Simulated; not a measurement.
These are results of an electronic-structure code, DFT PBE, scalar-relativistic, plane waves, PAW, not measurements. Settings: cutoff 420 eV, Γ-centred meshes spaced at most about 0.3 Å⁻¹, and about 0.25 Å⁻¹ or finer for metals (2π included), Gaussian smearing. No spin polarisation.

Each guess is relaxed in cell and atoms at zero pressure, on a coarse mesh first where it starts far from rest and then on a converged one. The steps can't lower the symmetry of the start, but it can rise. Energies are static (0 K, no zero-point motion).

Two unrelaxed guesses for Pd2PtSe6:

A.

Space group P-3m1 (No. 164). a = 3.936 Å, b = 3.936 Å, c = 16.050 Å, α = 90.00°, β = 90.00°, γ = 120.00°
```csv
atom,site,symmetry,x,y,z
Pd,2c,3m.,0.0000,0.0000,0.8333
Pt,1b,-3m.,0.0000,0.0000,0.5000
Se,2d,3m.,0.3333,0.6667,0.9167
Se,2d,3m.,0.3333,0.6667,0.2500
Se,2d,3m.,0.3333,0.6667,0.5833
```

B.

Space group P-3m1 (No. 164). a = 3.936 Å, b = 3.936 Å, c = 16.050 Å, α = 90.00°, β = 90.00°, γ = 120.00°
| atom | site | symmetry | x | y | z |
| --- | --- | --- | --- | --- | --- |
| Pd | 2c | 3m. | 0.0000 | 0.0000 | 0.3333 |
| Pt | 1a | -3m. | 0.0000 | 0.0000 | 0.0000 |
| Se | 2d | 3m. | 0.3333 | 0.6667 | 0.0833 |
| Se | 2d | 3m. | 0.3333 | 0.6667 | 0.4167 |
| Se | 2d | 3m. | 0.3333 | 0.6667 | 0.7500 |

Question: Which guess leads to the lower structure, and by how much?

Answer: Both fall into one structure. A: P-3m1 at 23.9 Å³/atom → P-3m1 at 21.1 Å³/atom; B: P-3m1 at 23.9 Å³/atom → P-3m1 at 21.1 Å³/atom. Conventional cell: a = 3.797 Å, c = 15.187 Å. Pd is surrounded by 6 Se at 2.54 Å; Pt has 6 Se at 2.54 Å; around Se on its first site lie 3 Pt at 2.54 Å; Se on its second site has 3 Pd at 2.54 Å; 1 more site not described.

```
Pd Pt Se
1.0
     3.79656    0.00000    0.00000
    -1.89828    3.28791    0.00000
     0.00000    0.00000   15.18707
Pd Pt Se
2 1 6
Direct
  0.00000 0.00000 0.33692
  0.00000 0.00000 0.66308
  0.00000 0.00000 0.00000
  0.33333 0.66667 0.08488
  0.33333 0.66667 0.42201
  0.33333 0.66667 0.74759
  0.66667 0.33333 0.25241
  0.66667 0.33333 0.57800
  0.66667 0.33333 0.91512
```

Ends held by symmetry can be saddle points. This end isn't the lowest form computed: that has space group P-31m (No. 162) and lies 3 meV/atom below it. No dispersion correction is applied, so the spacing and binding between layers, chains or molecules are poorly described. Spin–orbit coupling, which can matter for Pt, is left out. Some structure types and database cells were kept out of the candidates from the start, so a known form may be missing.
